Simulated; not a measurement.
# NaH₂N — ²³Na NMR of the central transition

Cell: a structure deposited in the COD whose atoms were relaxed with PBE, the cell held.

Space group Fddd:1 (No. 70); a = 8.0610, b = 8.9490, c = 10.4560 Å.

| site | Wyckoff | site symmetry | x | y | z |
| --- | --- | --- | --- | --- | --- |
| Na | 16g | ..2 | 0.5000 | 0.5000 | 0.8562 |
| H | 32h | 1 | 0.3190 | 0.4596 | 0.5679 |
| N | 16e | 2.. | 0.2379 | 0.5000 | 0.5000 |

One atom of each set is listed; the run and its k-mesh use a cell of 16 atoms with edges of 6.88, 6.60, 6.02 Å.

The numbers come from a DFT calculation (PBE, plane waves and PAW, scalar-relativistic, 420 eV cutoff, Γ-centred 4×4×4 k-points, fixed occupations).

²³Na has I = 3/2 and Q = 104.0 mb (Pyykkö 2018); at 18.8 T its Larmor frequency is ν₀ = 211.9 MHz. Only the quadrupole interaction is simulated: positions count from each site's isotropic chemical shift, and J coupling is left out, as are shift anisotropy and dipolar coupling, which fast spinning averages.

Simulated pattern of one Na site (fast magic-angle spinning, Gaussian broadening 0.07 kHz):

offset (kHz), height and a bar:
```
   -2.008          0 
   -1.955          0 
   -1.902          5 #
   -1.850          8 ###
   -1.797          9 ###
   -1.744          9 ###
   -1.691          9 ###
   -1.639         10 ###
   -1.586         10 ###
   -1.533         12 ####
   -1.481         22 #######
   -1.428         31 #########
   -1.375         33 ##########
   -1.323         35 ###########
   -1.270         38 ###########
   -1.217         41 ############
   -1.165         47 ##############
   -1.112         60 ##################
   -1.059         96 #############################
   -1.007         99 ##############################
   -0.954         80 ########################
   -0.901         73 ######################
   -0.849         70 #####################
   -0.796         70 #####################
   -0.743         71 #####################
   -0.690         75 #######################
   -0.638         85 #########################
   -0.585        100 ##############################
   -0.532         91 ###########################
   -0.480         74 ######################
   -0.427         65 ###################
   -0.374         59 ##################
   -0.322         54 ################
   -0.269         51 ###############
   -0.216         48 ##############
   -0.164         46 ##############
   -0.111         38 ############
   -0.058         15 ####
   -0.006          1 
    0.047          0
```

Question: Which |C_Q| and η does the pattern imply?

Answer: The pattern spans 1.83 kHz before broadening and its centre of gravity is at -0.790 kHz, which fixes P_Q; the places of the horns and steps fix η. That gives P_Q = 2.59 MHz, |C_Q| = 2.50 MHz and η = 0.48. The sign of C_Q can't be read from the pattern.

With a gap of 1.9 eV on this mesh, small gradients can still move by 0.1 × 10²¹ V/m² or more as the k-mesh gets denser.

Time and hardware: the run behind this (16 atoms in its input) took 68 s (wall time) on one thread of Intel Xeon Platinum 8375C (Ice Lake), with a peak memory of 0.54 GiB. Launch command: `dft run input.yaml --threads 1 --pin off --max-ram 3072MiB --backend cpu --events-out ev --progress --plain --runs-dir out`. The host was shared, and the program was a development build.
